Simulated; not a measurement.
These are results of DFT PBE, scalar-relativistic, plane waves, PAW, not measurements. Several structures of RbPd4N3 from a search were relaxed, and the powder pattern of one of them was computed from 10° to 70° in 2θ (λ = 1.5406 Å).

Cu Kα1 powder pattern (kinematic, no thermal factors).
2θ (°) (relative intensity): 19.09 (15), 22.32 (16), 24.31 (9), 28.80 (100), 29.54 (19), 31.46 (31), 32.09 (83), 32.94 (56), 33.54 (29), 36.74 (11), 37.06 (28), 37.61 (14), 38.74 (5), 43.18 (36), 43.66 (51), 45.16 (2), 45.56 (32), 46.65 (30), 49.82 (17), 50.73 (25), 51.15 (9), 51.72 (1), 51.88 (4), 52.72 (3), 54.80 (47), 54.83 (6), 55.63 (2), 59.38 (5), 59.66 (13), 59.77 (2), 60.28 (1), 61.30 (21), 64.53 (3), 65.67 (10), 65.73 (3), 66.45 (1), 66.54 (1), 67.11 (6), 67.97 (6), 69.02 (7), 69.11 (4), 69.37 (13)

Question: Which structure gives it?
A.

Space group P4mm (No. 99). a = 5.506 Å, b = 5.506 Å, c = 6.186 Å, α = 90.00°, β = 90.00°, γ = 90.00°
| atom | site | symmetry | x | y | z |
| --- | --- | --- | --- | --- | --- |
| Rb | 1b | 4mm | 0.5000 | 0.5000 | 0.0625 |
| Pd | 4d | ..m | 0.7648 | 0.7648 | 0.5608 |
| N | 1a | 4mm | 0.0000 | 0.0000 | 0.3981 |
| N | 2c | 2mm. | 0.5000 | 0.0000 | 0.6614 |

B.

Space group Amm2 (No. 38). a = 9.291 Å, b = 5.682 Å, c = 5.574 Å, α = 90.00°, β = 90.00°, γ = 90.00°
| atom | site | symmetry | x | y | z |
| --- | --- | --- | --- | --- | --- |
| Rb | 2b | mm2 | 0.5000 | 0.0000 | 0.5657 |
| Pd | 8f | 1 | 0.8401 | 0.7616 | 0.6619 |
| N | 4c | .m. | 0.7192 | 0.0000 | 0.1570 |
| N | 2a | mm2 | 0.0000 | 0.0000 | 0.6644 |

C.

Space group P-4m2 (No. 115). a = 3.746 Å, b = 3.746 Å, c = 10.355 Å, α = 90.00°, β = 90.00°, γ = 90.00°
```
atom  site  symmetry       x       y       z
  Rb    1d      -4m2  0.0000  0.0000  0.5000
  Pd    2g      2mm. 0.5000  0.0000  0.7636
  Pd    2g      2mm. 0.5000  0.0000  0.1133
   N    2f      2mm. 0.5000  0.5000  0.1828
   N    1a      -4m2  0.0000  0.0000  0.0000
```

D.

Space group Immm (No. 71). a = 5.585 Å, b = 5.921 Å, c = 9.408 Å, α = 90.00°, β = 90.00°, γ = 90.00°
```
atom  site  symmetry       x       y       z
  Rb    2b       mmm  0.5000  0.0000  0.0000
  Pd    8m       .m. 0.2467  0.5000  0.8503
   N    4i       mm2  0.0000  0.0000  0.9408
   N    2c       mmm  0.5000  0.5000  0.0000
```

Answer: B. Its strongest line, at 2θ = 28.80°, has d = λ/(2 sin θ) = 3.097 Å and is the (3 0 0) reflection of the conventional Amm2 cell with a = 9.291 Å, b = 5.682 Å, c = 5.574 Å. The others have their strongest lines at 14.3° (P4mm); 32.3° (Immm); 35.3° (P-4m2). In energy it is the lowest of those shown.

These are computed cells and needn't be stable.

Run times: 4 of the runs behind this (PBE cell relaxation; inputs of 8 atoms) took 2.4 to 7 min of wall time each, on one thread of Intel Xeon 6975P-C (Granite Rapids). Launch command: `dft run input.yaml --threads 1 --pin off --max-ram 2560MiB --backend cpu --events-out ev --progress --plain --runs-dir out`. The hosts were shared, so the times are rough. The program was a development build.
